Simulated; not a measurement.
Computed with DFT PBE, scalar-relativistic, plane waves, PAW. Cutoff 420 eV, Γ-centred meshes of about 0.25 Å⁻¹ or finer for metals and 0.3 Å⁻¹ for insulators (2π included), Gaussian smearing. No spin polarisation.

Relaxed structures of Si2Sb5Se, with energies over the first row. Coordination counts Sb or Si atoms around Se (for each partner element, those within 1.25 times its shortest distance or 1.15 times the sum of covalent radii, where it is the nearest in units of that sum or under 1.3; a plus sign parts groups by distance over the sum of covalent radii).

| # | form | sites | V (Å³/atom) | coordination | ΔE (meV/atom) |
| --- | --- | --- | --- | --- | --- |
| 1 | P3m1 | Si 1b, 1b; Sb 1a, 1a, 1b, 1b, 1c; Se 1a | 31.1 | Se 3 | 0 |
| 2 | P3m1 | Si 1b, 1b; Sb 1a, 1a, 1a, 1b, 1c; Se 1b | 31.5 | Se 3 | 29 |
| 3 | R-3m | Si 6c; Sb 6c, 6c, 3b; Se 3a | 25.3 | Se 6 | 53 |
| 4 | I4/m | Si 4d; Sb 8h, 2b; Se 2a | 27.3 | Se 6 | 71 |
| 5 | I4/mmm | Si 4c; Sb 4d, 4e, 2a; Se 2b | 26.2 | Se 2+4 | 132 |

A further structure, relaxed alike:

```xyz
8
Lattice="5.8483 0.0000 0.0000 0.0000 5.8483 0.0000 0.0000 0.0000 6.2191" Properties=species:S:1:pos:R:3 pbc="T T T"
Si    2.9241    0.0000    2.9318
Si    0.0000    2.9241    2.9318
Sb    2.9241    2.9241    5.9543
Sb    2.9241    2.9241    3.0940
Sb    2.9241    0.0000    0.2571
Sb    0.0000    2.9241    0.2571
Sb    0.0000    0.0000    3.1677
Se    0.0000    0.0000    5.9719
```

Q: Where does it fall in the ranking, and at what energy?

A: It falls between rows 4 and 5, 91 meV/atom above row 1, with space group P4mm (No. 99) and 26.6 Å³/atom. Counting Sb or Si atoms around Se, this cell has Se 5+1 and row 1 has Se 3. This cell holds Sb–Sb nets (shortest 2.86 Å); row 1 holds Si–Si pairs (shortest 2.38 Å) and Sb–Sb nets (shortest 2.89 Å). Si has 1 Sb at 2.67 Å and 4 Sb at 2.93 Å; Sb on a site of symmetry 4mm has 5 Sb at 2.86–2.97 Å and 1 Sb at 3.36 Å; around Sb on a second site of symmetry 4mm lie 1 Sb at 2.86 Å, 4 Si at 2.93 Å and 1 Sb at 3.36 Å; around Se lie 5 Sb at 2.80–2.97 Å and 1 Sb at 3.41 Å; 2 more sites not described.

Even the lowest cell shown lies +0.09 eV/atom against the elements' standard structures at this level. The k mesh leaves some 4 meV/atom of noise in the energy of each metallic cell. No dispersion correction is applied, so the spacing and binding between layers, chains or molecules are poorly described (P3m1 at 31.1 Å³/atom, P3m1 at 31.5 Å³/atom), and this can change margins and order among such cells. Spin–orbit coupling, which can matter for Sb, is left out. With atoms moved at random, row 1 came back. Row 2, row 3, row 4, row 5 and the further cell had no clear such test and can be saddle points. Some candidate types were left out of the draw beforehand, so a known form may be missing.

Wall-clock times, where recorded: PBE cell relaxation (6 runs, 8 atoms), 2.3 to 12 min each on one thread; PBE phonon run, 14 min on 3 threads. They ran on Intel Xeon Platinum 8488C (Sapphire Rapids). Launch command of the longest: `dft run input.yaml --threads 3 --pin off --max-ram 7680MiB --backend cpu --events-out ev --progress --plain --runs-dir out`. Each time covers all that its run computed. The hosts were shared with other jobs. The program was a development build.
